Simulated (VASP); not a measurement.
# SnO: relaxation of the cell

SnO, P4/nmm (no. 129), 4 atoms in the cell. PBEsol; PAW potentials Sn_d, O (PBE set).

The cell is changed on purpose: volume scaled by 1.06.

What the run is for: cell; Relaxation passes: 3.

## Input

INCAR.step1:
```
SYSTEM = SnO
  GGA = PS
  ISMEAR = 0
  SIGMA = 0.03
  LWAVE = .FALSE.
  LCHARG = .FALSE.
  NSW = 80
  PREC = Accurate
  LASPH = .TRUE.
  LREAL = .FALSE.
  ALGO = Normal
  EDIFF = 1E-7
  NELM = 120
  GGA_COMPAT = .FALSE.
  IBRION = 2
  ISIF = 3
  EDIFFG = -0.002
  NELMIN = 4
  ENCUT = 840
  EFERMI = MIDGAP
  KPAR = 4
  POTIM = 0.5
```

INCAR.step4, as INCAR.step1 but for:
```
- NSW = 80
- IBRION = 2
- ISIF = 3
- EDIFFG = -0.002
- NELMIN = 4
- POTIM = 0.5
+ ISIF = 2
```

KPOINTS:
```
Automatic mesh
0
Gamma
  7 7 6
  0 0 0
```

POSCAR.step1:
```
SnO
1.0
    3.8884925471      0.0000000000      0.0000000000
    0.0000000000      3.8884925471      0.0000000000
    0.0000000000      0.0000000000      4.9827594627
Sn O
2 2
Direct
    0.5000000000      0.0000000000      0.7646261400
    0.0000000000      0.5000000000      0.2353738600
    0.0000000000      0.0000000000      0.0000000000
    0.5000000000      0.5000000000      0.0000000000
```

Commands (each step's output is kept before the next begins):
```
cat potpaw_PBE.64/Sn_d/POTCAR potpaw_PBE.64/O/POTCAR > POTCAR
cp INCAR.step1 INCAR
cp POSCAR.step1 POSCAR
mpirun -np 4 vasp_std > vasp.out
cp CONTCAR POSCAR
mpirun -np 4 vasp_std > vasp.out
cp CONTCAR POSCAR
mpirun -np 4 vasp_std > vasp.out
cp CONTCAR POSCAR
cp INCAR.step4 INCAR
mpirun -np 4 vasp_std > vasp.out
```

## Result

- Volume (A^3): 68.991
- Pressure left (GPa): 0.00
- Ionic steps: 28
- SCF steps in all: 235

Ionic steps, the passes one after another, each with its plane waves set up anew:

| Step | Energy (eV) | Largest force (eV/A) | Volume (A^3/atom) | Pressure (GPa) | SCF steps |
|---|---|---|---|---|---|
| 1 | -24.14578 | 0.5984 | 18.8353 | -5.02 | 17 |
| 2 | -24.15590 | 1.1105 | 17.2714 | 4.76 | 11 |
| 3 | -24.21155 | 0.2418 | 17.9909 | -0.39 | 11 |
| 4 | -24.21154 | 0.2606 | 17.9743 | -0.29 | 6 |
| 5 | -24.21670 | 0.1664 | 17.8355 | -0.15 | 10 |
| 6 | -24.21922 | 0.0363 | 17.6515 | 0.01 | 10 |
| 7 | -24.22155 | 0.0032 | 17.6039 | -0.19 | 8 |
| 8 | -24.22464 | 0.1170 | 17.4595 | -0.75 | 9 |
| 9 | -24.22574 | 0.0674 | 17.3808 | -0.43 | 9 |
| 10 | -24.22626 | 0.0227 | 17.3099 | -0.21 | 9 |
| 19 | -24.22637 | 0.0029 | 17.2503 | -0.00 | 5 |
| 20 | -24.22637 | 0.0017 | 17.2500 | 0.02 | 4 |
| 21 | -24.22637 | 0.0024 | 17.2501 | 0.00 | 4 |
| 22 | -24.22637 | 0.0018 | 17.2500 | 0.01 | 4 |
| 23 | -24.22531 | 0.0022 | 17.2500 | -0.01 | 16 |
| 24 | -24.22531 | 0.0029 | 17.2461 | 0.02 | 6 |
| 25 | -24.22531 | 0.0001 | 17.2483 | 0.00 | 6 |
| 26 | -24.22531 | 0.0018 | 17.2468 | 0.02 | 4 |
| 27 | -24.22531 | 0.0004 | 17.2477 | 0.00 | 5 |
| 28 | -24.22531 | 0.0007 | 17.2477 | -0.00 | 16 |

The volume after each pass is 17.2501, 17.2477, 17.2477 A^3/atom.

VASP 6.6.1 took 554 s on 4 cores (Intel Xeon Platinum 8488C (Sapphire Rapids)), a shared host.
